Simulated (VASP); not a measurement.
# NaF in VASP: work function with PBE

Aim: the work function of NaF with PBE.

Program: VASP 6.6.1. These are calculated values, not measurements. Logs are shortened: lines on timing, memory, paths and dates and some standing lists are left out, and cuts for length are marked.

## 1. The structure

The cell holds a slab with vacuum, 8 atoms: a = 3.274 Å, b = 3.274 Å, c = 20.945 Å, α = 90.00°, β = 90.00°, γ = 90.00°.

The cell was built by a generator and needn't be a form met in nature.

## 2. Work function, PBE

The input, INCAR:

```
SYSTEM = NaF
PREC = Accurate
ENCUT = 520
EDIFF = 1E-6
ISMEAR = 0
SIGMA = 0.03
LREAL = .False.
LASPH = .True.
NELM = 60
ALGO = Normal
ISIF = 2
LWAVE = .False.
LCHARG = .True.
LDIPOL = .True.
IDIPOL = 3
DIPOL = 0.5 0.5 0.500
GGA = PE
LVHAR = .True.
LVACPOTAV = .True.
KPAR = 2
```

The input, KPOINTS:

```
regular mesh
0
Gamma
  8 8 1
  0 0 0
```

The input, POSCAR:

```
NaF                                     
1.0
    3.2739044000      0.0000000000      0.0000000000
    0.0000000000      3.2739044000      0.0000000000
    0.0000000000      0.0000000000     20.9450000000
  Na              F             
     4     4
Direct
     0.0000000000000000    0.0000000000000000    0.3310028328613114
     0.5000000000000000    0.5000000000000000    0.4433160563626886
     0.0000000000000000    0.0000000000000000    0.5566839436373114
     0.5000000000000000    0.5000000000000000    0.6689971671386885
     0.5000000000000000    0.5000000000000000    0.3298382909992235
     0.0000000000000000    0.0000000000000000    0.4434932460798178
     0.5000000000000000    0.5000000000000000    0.5565067539201822
     0.0000000000000000    0.0000000000000000    0.6701617090007763
```

Potentials or basis: VASP PAW PBE potentials, release 64 (Na_pv, F).

Run with:

```sh
> cat potpaw_PBE.64/Na_pv/POTCAR potpaw_PBE.64/F/POTCAR > POTCAR
> mpirun -np 2 vasp_std > vasp.out
```

OUTCAR:

```text
SYSTEM = NaF
   PREC = Accurate
   ENCUT = 520
   EDIFF = 1E-6
   ISMEAR = 0
   LREAL = .False.
   LASPH = .True.
   NELM = 60
   ISIF = 2
   GGA = PE

 ion  position               nearest neighbor table
   1  0.000  0.000  0.331-   5 2.32   5 2.32   5 2.32   5 2.32
   2  0.500  0.500  0.443-   6 2.32   6 2.32   6 2.32   6 2.32
   3  0.000  0.000  0.557-   7 2.32   7 2.32   7 2.32   7 2.32
   4  0.500  0.500  0.669-   8 2.32   8 2.32   8 2.32   8 2.32
   5  0.500  0.500  0.330-   1 2.32   1 2.32   1 2.32   1 2.32
   6  0.000  0.000  0.443-   2 2.32   2 2.32   2 2.32   2 2.32
   7  0.500  0.500  0.557-   3 2.32   3 2.32   3 2.32   3 2.32
   8  0.000  0.000  0.670-   4 2.32   4 2.32   4 2.32   4 2.32

  LATTYP: Found a simple tetragonal cell.
 ALAT       =     3.2739044000
 C/A-ratio  =     6.3975600509

  Lattice vectors:

 A1 = (   3.2739044000,   0.0000000000,   0.0000000000)
 A2 = (   0.0000000000,   3.2739044000,   0.0000000000)
 A3 = (   0.0000000000,   0.0000000000,  20.9450000000)

Analysis of symmetry for initial positions (statically):
=====================================================================
 Subroutine PRICEL returns:
 Original cell was already a primitive cell.

 Routine SETGRP: Setting up the symmetry group for a
 simple tetragonal supercell.

 Subroutine GETGRP returns: Found 16 space group operations
 (whereof  8 operations were pure point group operations)
 out of a pool of 16 trial point group operations.

The static configuration has the point symmetry C_4v.
 The point group associated with its full space group is D_4h.

Analysis of symmetry for dynamics (positions and initial velocities):
=====================================================================
 Subroutine PRICEL returns:
 Original cell was already a primitive cell.

 Routine SETGRP: Setting up the symmetry group for a
 simple tetragonal supercell.

 Subroutine GETGRP returns: Found 16 space group operations
 (whereof  8 operations were pure point group operations)
 out of a pool of 16 trial point group operations.

The dynamic configuration has the point symmetry C_4v.
 The point group associated with its full space group is D_4h.

 Subroutine INISYM returns: Found 16 space group operations
 (whereof  8 operations are pure point group operations),
 and found     1 'primitive' translations

----------------------------------------------------------------------------------------
[... 104 lines left out ...]
   TEBEG  =    0.0;   TEEND  =   0.0 temperature during run
   PSTRESS=    0.0 pullay stress
   NELECT =      56.0000    total number of electrons
   NUPDOWN=      -1.0000    fix difference up-down
   EMIN   =  10.00;   EMAX   =-10.00  energy-range for DOS
   EFERMI =   0.00;   METHOD = LEGACY
   ISMEAR =     0;   SIGMA  =   0.03  broadening in eV -4-tet -1-fermi 0-gaus
   EFERMI_NEDOS =   21; number of points for ismear=-14 and -15
   IALGO  =     38    algorithm
   IMIX   =      4    mixing-type and parameters
     AMIX     =   0.40;   BMIX     =  1.00
     AMIX_MAG =   1.60;   BMIX_MAG =  1.00
  volume/ion in A,a.u.               =      28.06       189.37
  Fermi-wavevector in a.u.,A,eV,Ry     =   1.030544  1.947447 14.449684  1.062022
  Thomas-Fermi vector in A             =   2.164648
   LORBIT       =      0    0 simple, 1 ext, 2 COOP (PROOUT), +10 PAW based schemes
   GGA     = PE    functional components
   LHFCALC =     F    Hartree Fock is set to
   AEXX    =    0.0000 exact exchange contribution
   IVDW    =     0    specifies the selected vdW correction
   LEPSILON=     F    determine dielectric tensor
   LRPA    =     F    only Hartree local field effects (RPA)
 non-spin polarized calculation
 Gauss-broadening in eV      SIGMA  =   0.03
  energy-cutoff  :      520.00
  volume of cell :      224.50
 maximum number of plane-waves:      6096
   NGX = 13   NGY = 13   NGZ = 77

 number of electron      55.9999980 magnetization

 dipolmoment           0.000000      0.000000     -0.000000 electrons x Angstroem

 Free energy of the ion-electron system (eV)
  ---------------------------------------------------
  ext. energy  EPLUGINS =         0.00000000
  ---------------------------------------------------
  free energy    TOTEN  =       -33.91724963 eV

  energy without entropy =      -33.91724963  energy(sigma->0) =      -33.91724963

 E-fermi :  -4.5047     XC(G=0):  -4.5891

 val. band max:       -4.6790830371   @ k =   0.0000   0.0000   0.0000
 cond. band min:       0.9946295978   @ k =   0.0000   0.0000   0.0000
 fundamental gap:      5.6737126349
 Fermi energy:        -4.5047397708

 k-point     1 :       0.0000    0.0000    0.0000
  band No.  band energies     occupation
      1     -24.2456      2.00000
      2     -24.2433      2.00000
      3     -24.0151      2.00000
      4     -24.0083      2.00000
      5     -24.0083      2.00000
      6     -24.0082      2.00000
[... 529 lines left out ...]
     32       7.8757      0.00000
     33       7.8791      0.00000

------------------------ aborting loop because EDIFF is reached ----------------------------------------

  FORCE on cell =-STRESS in cart. coord.  units (eV):
  Direction    XX          YY          ZZ          XY          YZ          ZX
  --------------------------------------------------------------------------------------
  -------------------------------------------------------------------------------------
  Total       -0.0670428     -0.0670428     -0.1666364      0.0000000      0.0000000      0.0000000
  in kB       -0.4784651     -0.4784651     -1.1892361      0.0000000      0.0000000      0.0000000
  external PRESSURE =      -0.7153888 kB  Pullay stress =       0.0000000 kB

 VOLUME and BASIS-vectors are now :
 -----------------------------------------------------------------------------
  energy-cutoff  :      520.00
  volume of cell :      224.50
      direct lattice vectors                 reciprocal lattice vectors
     3.273904400  0.000000000  0.000000000     0.305445694  0.000000000  0.000000000
     0.000000000  3.273904400  0.000000000     0.000000000  0.305445694  0.000000000
     0.000000000  0.000000000 20.945000000     0.000000000  0.000000000  0.047744092

 POSITION                                       TOTAL-FORCE (eV/Angst)
 -----------------------------------------------------------------------------------
      0.00000      0.00000      6.93285        -0.000000      0.000000      0.000719
      1.63695      1.63695      9.28525        -0.000000      0.000000     -0.004674
      0.00000      0.00000     11.65975        -0.000000     -0.000000      0.004674
      1.63695      1.63695     14.01215         0.000000     -0.000000     -0.000719
      1.63695      1.63695      6.90846         0.000000     -0.000000      0.000543
      0.00000      0.00000      9.28897        -0.000000      0.000000     -0.000342
      1.63695      1.63695     11.65603        -0.000000     -0.000000      0.000342
      0.00000      0.00000     14.03654        -0.000000     -0.000000     -0.000543
 -----------------------------------------------------------------------------------
    total drift:                                0.000000      0.000000     -0.000000

  FREE ENERGIE OF THE ION-ELECTRON SYSTEM (eV)
  ---------------------------------------------------
  free  energy   TOTEN  =       -33.9172496276 eV

  energy  without entropy=      -33.9172496276  energy(sigma->0) =      -33.91724963

 vacuum level on the upper side and lower side of the slab         2.121         2.121
```

stdout:

```text
POSCAR found type information on POSCAR NaF
 POSCAR found :  2 types and       8 ions
 scaLAPACK will be used
 LDA part: xc-table for (Slater+PW92), standard interpolation
 POSCAR, INCAR and KPOINTS ok, starting setup
 FFT: planning ... GRIDC
 FFT: planning ... GRID_SOFT
 FFT: planning ... GRID
 WAVECAR not read
 entering main loop
 -----------------------------------------------------------------------------
|                                                                             |
|           W    W    AA    RRRRR   N    N  II  N    N   GGGG   !!!           |
|           W    W   A  A   R    R  NN   N  II  NN   N  G    G  !!!           |
|           W    W  A    A  R    R  N N  N  II  N N  N  G       !!!           |
|           W WW W  AAAAAA  RRRRR   N  N N  II  N  N N  G  GGG   !            |
|           WW  WW  A    A  R   R   N   NN  II  N   NN  G    G                |
|           W    W  A    A  R    R  N    N  II  N    N   GGGG   !!!           |
|                                                                             |
|     Did not find any points to average over, which means that no vacuum     |
|     field-free region was found. Please increase the size of  your cell     |
|     in the dimension of the dipole correction to obtain accurate            |
|     workfunction values.                                                    |
|                                                                             |
 -----------------------------------------------------------------------------
```

Run time: 97 s. Hardware: 2 MPI ranks of Intel Xeon Platinum 8488C (Sapphire Rapids), shared host; peak memory 0.31 GiB.

Results:

```yaml
Free_energy: -33.9172 eV
Largest_force: 0.005 eV/Å
Band_gap_on_the_k_mesh: 5.67 eV, direct
Ionisation_potential_of_the_upper_face: 6.80 eV
```

Forces in eV/Å, atoms in the order of the input:
```
Na   0.000  0.000  0.001
Na   0.000  0.000 -0.005
Na   0.000  0.000  0.005
Na   0.000  0.000 -0.001
F    0.000  0.000  0.001
F    0.000  0.000  0.000
F    0.000  0.000  0.000
F    0.000  0.000 -0.001
```
